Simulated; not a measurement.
Antifluorite Li2S, relaxed with r2SCAN in a PAW code: it is cubic, Fm-3m (No. 225); a = 5.691 Å in the conventional setting, 15.36 Å³ an atom. S is surrounded by 8 Li at 2.46 Å; Li is surrounded by 4 S at 2.46 Å. It was then strained (epitaxial in the xy plane), atoms relaxed again within the symmetry left. Unstrained, HSE06 gives 4.335 eV (Γ → X, 6×6×6 mesh), and the band edges keep their places in every row. The normal direction was relaxed to zero stress. Only one sign of strain is shown, since it lowers the symmetry, and equivalent edge states can then move with another slope on the other side. Stress is positive in compression. Calculated for a static, non-magnetic cell.

Axes as in this cell:
```yaml
crystal:
  lattice:
    - [0.00000, 2.84529, 2.84529]
    - [2.84529, 0.00000, 2.84529]
    - [2.84529, 2.84529, 0.00000]
  atoms:
    - { symbol: S, position: [0.00000, 0.00000, 0.00000] }
    - { symbol: Li, position: [0.25000, 0.25000, 0.25000] }
    - { symbol: Li, position: [0.75000, 0.75000, 0.75000] }
```

```csv
strain (%),ε,"ΔE_g, HSE06 (eV)","Δσ_xx, r2SCAN (GPa)"
-4.31,-0.0431,-0.235,+4.86
-3.92,-0.0392,-0.211,+4.37
-2.31,-0.0231,-0.116,+2.45
```

Fit ΔE_g = a x + b x² to these rows by least squares, with x = ε.
The normal equations take Σx² = 3.928e-03, Σx³ = -1.526e-04, Σx⁴ = 6.097e-06, ΣxΔE = 2.108e-02 and Σx²ΔE = -8.227e-04, and give a = +4.53 eV, b = -21.6 eV; the largest residual is 0.000 eV.

Fit the change of σ_xx in the same way.
Δσ_xx = -98.3 x + (335) x² GPa. The slope, 98 GPa, is the biaxial modulus of the film.

Predict the withheld row at -3.0 % (x = -0.0300).
ΔE_g ≈ +4.53 × (-0.0300) + (-21.6) × (-0.0300)² = -0.155 eV, and Δσ_xx ≈ +3.25 GPa. The runs give -0.156 eV and +3.25 GPa, off by -0.001 eV and 0.00 GPa.

Wall time of the runs with 3 atoms in the input: r2SCAN single point (5 runs), 1.2 to 5.2 s each; HSE06 single point (5 runs), 15 s to 2.3 min each. They ran on 2 to 4 threads of Arm Neoverse V1 (where recorded). Launch command of the longest: `dft run input.yaml --threads 4 --pin off --max-ram 3686MiB --backend cpu --events-out ev --progress --plain --runs-dir out`. Each time covers all that its run computed. Some hosts were shared, and the program was a development build.
